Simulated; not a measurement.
GaB₂Sb₃ as one 6-atom ordering (I-4m2) on the zincblende lattice, relaxed with r2SCAN. The symmetry is I-4m2 (No. 119, tetragonal); conventional cell a = 3.895 Å, c = 16.879 Å, 21.34 Å³ an atom. B has 4 Sb at 2.33 Å; Sb has 4 B at 2.33 Å; Sb has 2 B at 2.33 Å and 2 Ga at 2.56 Å; Ga has 4 Sb at 2.56 Å.

```
CELL_PARAMETERS angstrom
-1.94751 1.94751 8.43939
1.94751 -1.94751 8.43939
1.94751 1.94751 -8.43939
ATOMIC_POSITIONS crystal
B 0.82539 0.82539 0.00000
Sb 0.25000 0.75000 0.50000
B 0.17461 0.17461 0.00000
Sb 0.59888 0.09888 0.50000
Ga 0.50000 0.50000 0.00000
Sb 0.90112 0.40112 0.50000
```

The questions ask for values computed with an electronic-structure code on this geometry. The calculation is non-magnetic, and the structure need not be a phase that has been made.

Q: Is there a gap with PBE, and of what kind?

A: PBE gives an indirect gap of 0.22 eV, from Γ to Γ–X (0.90 of the way from Γ); the least direct gap is 0.26 eV at Γ.

Q: Estimate the gap with r2SCAN on 10×10×10.

A: r2SCAN gives an indirect gap of 0.37 eV, from Γ to Γ–X (0.89 of the way from Γ); the least direct gap is 0.42 eV at Γ. The gap differs by +0.15 eV from PBE's.

Q: How does the gap change from PBE to HSE06 (6×6×6)?

A: With HSE06 the valence top lies at Γ and the conduction bottom at Γ–X (0.89 of the way from Γ), 0.71 eV higher; the smallest vertical gap, at Γ, is 0.80 eV. The gap differs by +0.49 eV from PBE's.

Q: Roughly how does the cost of the PBE+SOC run (10×10×10) compare with r2SCAN's (10×10×10)?

A: About 3 times as much (5 core-minutes against 100 core-seconds, on 4 threads of Arm Neoverse V2 (shared host)).

Only the levels marked +SOC include spin-orbit coupling.

Where an edge lies off the special points, it is a point of the mesh or the k point where a search put PBE's edge or least direct gap, reused for the other functionals, whose own edges may lie a little apart; PBE's own value is read along its path and can be a few hundredths of an eV high.

Small gaps with spin-orbit coupling can be splittings of inverted bands, not the fundamental gap; semilocal functionals often invert bands that the real crystal keeps in order.

Gaps under 0.1 eV (PBE+SOC) can't be told from a closed one: the bands may be in normal order or already inverted, which a gap's size doesn't show.
